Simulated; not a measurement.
This guess for ZrNbTe3 is about to be relaxed.

Space group P4mm (No. 99). a = 4.686 Å, b = 4.686 Å, c = 5.044 Å, α = 90.00°, β = 90.00°, γ = 90.00°
```tsv
atom	site	symmetry	x	y	z
Zr	1b	4mm	0.5000	0.5000	0.5251
Nb	1a	4mm	0.0000	0.0000	0.0000
Te	1b	4mm	0.5000	0.5000	0.9509
Te	2c	2mm.	0.5000	0.0000	0.4742
```

All numbers below come from DFT PBE, scalar-relativistic, plane waves, PAW. Cutoff 420 eV, Gaussian smearing, Γ-centred meshes. Cell and atoms relax first on a coarse mesh and then on a finer one. In between, the cell is made exact in the group found at 0.06 Å. In metals the finer mesh still leaves noise of several meV/atom or more. The steps can't lower the symmetry of their start. Collinear spin is switched on along the way, since trial moments persisted in a coarse test.

A guess keeps its type if space group and coordination stay and the shape of the cell changes little (axis ratios within about 15 %, angles within 6°); the volume may change.

Problem. Will the relaxed cell still be of the starting type?

Solution. It doesn't keep its type. The symmetry stays P4mm (No. 99). The volume per atom grows by 76.4 %, from 22.1 to 39.1 Å³. The shortest distance goes from 2.15 Å (Zr–Te) to 2.61 Å (Zr–Te). The ratio c/a of the conventional cell changes by a factor of 1.31. Counting neighbours within 15 % of an atom's shortest distance, the start has Nb 12, Te 1/2, Zr 5 and the end Nb 4, Te 1/4, Zr 5. In detail, at the end Zr has 1 Te at 2.61 Å, 4 Te at 2.86 Å and 4 Nb at 3.66 Å; around Nb lie 4 Te at 2.90 Å and 4 Zr at 3.66 Å; Te on a site of symmetry 4mm has 1 Zr at 2.61 Å; 1 more site not described.

```
Zr Nb Te
1.0
     5.17522    0.00000    0.00000
     0.00000    5.17522    0.00000
     0.00000    0.00000    7.29310
Zr Nb Te
1 1 3
Cartesian
  2.5876 2.5876 2.1329
  0.0000 0.0000 2.0351
  2.5876 2.5876 6.8111
  2.5876 0.0000 3.3511
  0.0000 2.5876 3.3511
```

Energies over the elements count from the elements' standard structures at the same level, with no fitted energy shifts.

Problem. At what energy does it end?

Solution. −0.03 eV/atom. The formation energy is too near zero to say whether this cell lies below the elements.

The last run used collinear spin, an 8×8×6 mesh (in the run's order of axes) for its 5-atom cell and Gaussian smearing of 0.10 eV. For metals, differences of a few meV/atom aren't resolved. No dispersion correction is applied, so the spacing and binding between layers, chains or molecules are poorly described. These runs have no spin–orbit coupling, which can matter for Te. The reference form of Te is held partly by dispersion forces, which this level lacks. The magnetic state reached may not be the lowest. Symmetry constrained the relaxation, so the result can be a saddle point.

In counts of neighbours, a slash parts the counts of unlike sites.

Wall-clock times with 5 atoms in the input, where recorded: PBE single point (2 runs), 2.8 to 28 s each; PBE cell relaxation (3 runs), 85 s to 7.3 min each. They ran on one thread of AMD EPYC 9R45 (Zen 5). Launch command: `dft run input.yaml --threads 1 --pin off --max-ram 2560MiB --backend cpu --events-out ev --progress --plain --runs-dir out`. Each time covers all that its run computed. The hosts were shared with other jobs. The program was a development build.
